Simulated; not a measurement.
Computed with DFT PBE, scalar-relativistic, plane waves, PAW. All cells share a 420 eV cutoff and Γ-centred k meshes spaced at most about 0.3 Å⁻¹ (about 0.25 or finer for metals, 2π included). No spin polarisation.

All energies are static (0 K, no zero-point motion).

Two relaxed structures of Cu4Ru:

A.

Space group P-3m1 (No. 164). a = 2.634 Å, b = 2.634 Å, c = 20.926 Å, α = 90.00°, β = 90.00°, γ = 120.00°
| atom | site | symmetry | x | y | z |
| --- | --- | --- | --- | --- | --- |
| Cu | 2d | 3m. | 0.3333 | 0.6667 | 0.4509 |
| Cu | 2d | 3m. | 0.3333 | 0.6667 | 0.6473 |
| Cu | 2d | 3m. | 0.3333 | 0.6667 | 0.8444 |
| Cu | 2d | 3m. | 0.3333 | 0.6667 | 0.2543 |
| Ru | 2d | 3m. | 0.3333 | 0.6667 | 0.0500 |

B.

Space group I4/mmm (No. 139). a = 2.577 Å, b = 2.577 Å, c = 18.662 Å, α = 90.00°, β = 90.00°, γ = 90.00°
```tsv
atom	site	symmetry	x	y	z
Cu	4e	4mm	0.5000	0.5000	0.2980
Cu	4e	4mm	0.0000	0.0000	0.3952
Ru	2a	4/mmm	0.0000	0.0000	0.0000
```

Question: Which would you expect to be lower, and how large is the difference?

Answer: A is lower, by 65 meV/atom. A has Cu and Ru ordered on hcp sites, space group P-3m1 (No. 164), 12.6 Å³/atom and no gap on its mesh; B has Cu and Ru ordered on fcc sites, space group I4/mmm (No. 139), 12.4 Å³/atom and no gap. Even the lower one lies +0.08 eV/atom against the reference forms of the elements (uncorrected), so neither is stable at this level. In A, Cu on its first site has 12 Cu at 2.56–2.63 Å; around Cu on its second site lie 12 Cu at 2.56–2.63 Å; Ru is surrounded by 9 Ru at 2.59–2.63 Å and 3 Cu at 2.68 Å; 2 more sites not described. In B, around Cu on its first site lie 12 Cu at 2.56–2.58 Å; Cu on its second site is surrounded by 8 Cu at 2.57–2.58 Å and 4 Ru at 2.67 Å; Ru is surrounded by 4 Ru at 2.58 Å and 8 Cu at 2.67 Å. Both come from invented guesses. The lowest form computed isn't among them: it has Cu and Ru ordered on fcc sites, space group P-3m1 (No. 164), 12.5 Å³/atom and lies 15 meV/atom below the best shown.

Cells relaxed within their symmetry can be saddle points. Some candidate types were left out of the draw beforehand, so a known form may be missing.
